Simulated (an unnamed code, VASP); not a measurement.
**LuH3 in VASP and in the unnamed code**

Contents of INCAR:

```
PREC = Accurate
ENCUT = 520
EDIFF = 1E-6
ISMEAR = 0
SIGMA = 0.05
LREAL = F
LASPH = T
NELM = 80
ALGO = Normal
ISIF = 2
LWAVE = F
LCHARG = T
GGA = PS
LELF = T
LVHAR = T
NBANDS = 22
```

KPOINTS

```
Automatic mesh
0
Gamma
  10 10 10
```

POSCAR

```
LuH3
1.0
    0.0000000000      2.4524171811      2.4524171811
    2.4524171811      0.0000000000      2.4524171811
    2.4524171811      2.4524171811      0.0000000000
Lu H
1 3
Direct
    0.0000000000      0.0000000000      0.0000000000
    0.5000000000      0.5000000000      0.5000000000
    0.2500000000      0.2500000000      0.2500000000
    0.7500000000      0.7500000000      0.7500000000
```

Input for the unnamed code:

```yaml
crystal:
  lattice:
    - [0.0, 2.4524171811, 2.4524171811]
    - [2.4524171811, 0.0, 2.4524171811]
    - [2.4524171811, 2.4524171811, 0.0]
  atoms:
    - { symbol: Lu, position: [0.0, 0.0, 0.0] }
    - { symbol: H, position: [0.5, 0.5, 0.5] }
    - { symbol: H, position: [0.25, 0.25, 0.25] }
    - { symbol: H, position: [0.75, 0.75, 0.75] }
basis:
  ecutwfc: 420
  ecutrho_ratio: 4
kpoints:
  mp_grid: { grid: [10, 10, 10] }
hamiltonian:
  xc: pbesol
scf:
  occupations: { method: gaussian, width: 0.05 }
output:
  forces: true
  stress: true
  eigenvalues: true
```

Alike in both runs: task single point; functional PBEsol; k mesh 10 × 10 × 10; occupations gaussian, width 0.05 eV; no spin polarisation.

|  | VASP | unnamed code |
| --- | --- | --- |
| version | VASP 6.6.1 | unnamed code |
| potentials or method | VASP PAW PBE potentials, release 64 (Lu, H) | scalar-relativistic, plane waves, PAW |
| plane-wave cutoff (eV) | 520 | 420 |
| valence electrons in the cell | 28 | 28 |

```tsv
	VASP	unnamed code	unnamed code less VASP
gap on the k mesh at the Fermi level (eV)	none	none	-
pressure (GPa)	2.4	2.3	-0.17
```

A gap of «none» marks a metal or a gap that the smearing closes.

Caveats: the PAW data sets were made with another functional, which shifts forces and pressure a little (VASP). Spin-orbit coupling is left out, which matters for the levels of Lu.

How long it took:

- unnamed code: 0.85 s of wall time on 4 threads (processor not recorded), started by `dft run input.yaml --threads 4 --pin off --max-ram 4096MiB --backend cpu --events-out ev --progress --plain --runs-dir out`.

Each time is that of a single run on a host shared with other jobs, which can slow it. A time includes anything else that the run computed. The unnamed code was a development build.
